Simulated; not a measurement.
From three elastic constants to directional properties of K$_{2}$Se

All numbers below come from DFT PBEsol, scalar-relativistic, plane waves, PAW. Cutoff 420 eV, 6×6×6 k-points (Γ-centred), fixed occupations. No spin polarisation.

The cell is fixed (symmetry leaves no force on the atoms) and stands under 0.0 GPa:
```
Se K
1.0
     0.00000    3.80730    3.80730
     3.80730    0.00000    3.80730
     3.80730    3.80730    0.00000
Se K
1 2
Direct
  0.00000 0.00000 0.00000
  0.25000 0.25000 0.25000
  0.75000 0.75000 0.75000
```

The cell is the ideal cubic antifluorite prototype.

With ions relaxed, on the cubic axes: C11 = 30.7, C12 = 10.6, C44 = 8.0 GPa. The density is 2.364 g/cm³. Zone-centre modes weren't checked beside this run.

Q: Is the crystal stable against strain, and how anisotropic is it?

A: Born's conditions hold: C11 + 2C12 = 51.9, C11 − C12 = 20.1 and C44 = 8.0 GPa are all positive. B = (C11 + 2C12)/3 = 17.3 GPa. The two shear moduli are C44 and C′ = (C11 − C12)/2 = 10.0 GPa, so Zener's ratio is A = C44/C′ = 0.80: the shear C44 is the soft one, as in NaCl, KCl, the halide perovskites and the bcc metals V, Nb, Cr and Mo. The Cauchy pressure C12 − C44 is 2.6 GPa; it would vanish for pair forces between atoms on inversion centres at zero pressure, and a positive value is usual with metallic or many-body binding, and where atoms off inversion centres relax under shear, which lowers C44.

Q: Give the sound speeds along the three symmetry directions.

A: The Christoffel equation gives ρv² for each branch:
| direction | branch | ρv² | GPa | v (m/s) |
| --- | --- | --- | --- | --- |
| [100] | L | C11 | 30.7 | 3602 |
| [100] | T (×2) | C44 | 8.0 | 1838 |
| [110] | L | (C11 + C12 + 2C44)/2 | 28.6 | 3479 |
| [110] | T, u ∥ [001] | C44 | 8.0 | 1838 |
| [110] | T, u ∥ [1-10] | (C11 − C12)/2 | 10.0 | 2060 |
| [111] | L | (C11 + 2C12 + 4C44)/3 | 27.9 | 3438 |
| [111] | T (×2) | (C11 − C12 + C44)/3 | 9.4 | 1989 |

Q: How does Young's modulus depend on direction?

A: Inverting gives S11 = 39.643, S12 = -10.182, S44 = 125.156 TPa⁻¹. Along a unit vector (l, m, n), 1/E = S11 − 2(S11 − S12 − S44/2)(l²m² + m²n² + n²l²), where the last bracket is 0, 1/4 and 1/3 for [100], [110] and [111]: E = 25, 22 and 21 GPa. With A < 1 the cube edge is stiffest. For a film on (001), the biaxial modulus is C11 + C12 − 2C12²/C11 = 34 GPa and the normal strain is −2C12/C11 = -0.69 times the in-plane one.

Run time: the PBEsol elastic-constant run behind this (3 atoms in its input) took 45 s of wall time on one thread (processor not recorded). Launch command: `dft run input.yaml --threads 1 --pin off --max-ram 1228MiB --backend cpu --events-out ev --progress --plain --runs-dir out`. The program was a development build.
